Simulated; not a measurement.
The calculation used an electronic-structure code, DFT PBE, scalar-relativistic, plane waves, PAW. Settings: cutoff 420 eV, Γ-centred meshes spaced at most about 0.3 Å⁻¹ (2π included), Gaussian smearing. No spin polarisation.

All energies are static (0 K, no zero-point motion).

Compare these two cells of MgCd₅Te₆, each relaxed at this level.

A.

```xyz
12
Lattice="4.6737 0.0000 0.0000 0.0000 4.6737 0.0000 0.0000 0.0000 19.7422" Properties=species:S:1:pos:R:3 pbc="T T T"
Mg    2.3368    2.3368    0.0000
Cd    0.0000    0.0000   16.4959
Cd    0.0000    0.0000    3.2464
Cd    2.3368    2.3368    6.5583
Cd    0.0000    0.0000    9.8711
Cd    2.3368    2.3368   13.1840
Te    2.3368    0.0000    1.5831
Te    0.0000    2.3368    4.9026
Te    2.3368    0.0000    8.2147
Te    0.0000    2.3368   11.5276
Te    2.3368    0.0000   14.8397
Te    0.0000    2.3368   18.1592
```

B.

```xyz
12
Lattice="4.6645 0.0000 0.0000 -2.3322 4.0395 0.0000 0.0000 0.0000 22.8907" Properties=species:S:1:pos:R:3 pbc="T T T"
Mg    0.0000    0.0000    3.7913
Cd    2.3322    1.3465    0.0491
Cd    2.3322    1.3465    7.5946
Cd    2.3322    1.3465   15.2627
Cd    0.0000    0.0000   11.4268
Cd    0.0000    0.0000   19.0987
Te    2.3322    1.3465    2.9175
Te    2.3322    1.3465   10.4622
Te    2.3322    1.3465   18.1331
Te    0.0000    0.0000    6.6199
Te    0.0000    0.0000   14.2967
Te    0.0000    0.0000   21.9688
```

Problem. Which form is favoured at zero pressure, and by what margin per atom?

Solution. A is lower, by 3 meV/atom. A has Mg and Cd ordered on zinc blende sites, space group P-4m2 (No. 115), 35.9 Å³/atom and a gap of 0.82 eV on its mesh; B has Mg and Cd ordered on wurtzite sites, space group P3m1 (No. 156), 35.9 Å³/atom and a gap of 0.80 eV. In A, Mg has 4 Te at 2.82 Å; Cd on a site of symmetry 2mm has 4 Te at 2.86–2.87 Å; Te on its first site is surrounded by 2 Mg at 2.82 Å and 2 Cd at 2.87 Å; 4 more sites not described. In B, Mg is surrounded by 4 Te at 2.83 Å; Cd on its first site has 4 Te at 2.86–2.87 Å; Te on its first site is surrounded by 3 Mg at 2.83 Å and 1 Cd at 2.87 Å; 9 more sites not described. Both come from invented guesses.

These runs have no spin–orbit coupling, which can matter for Te. Kohn–Sham gaps at this level usually fall short of measured ones. The missing spin–orbit coupling can work the other way here. Cells relaxed within their symmetry can be saddle points.
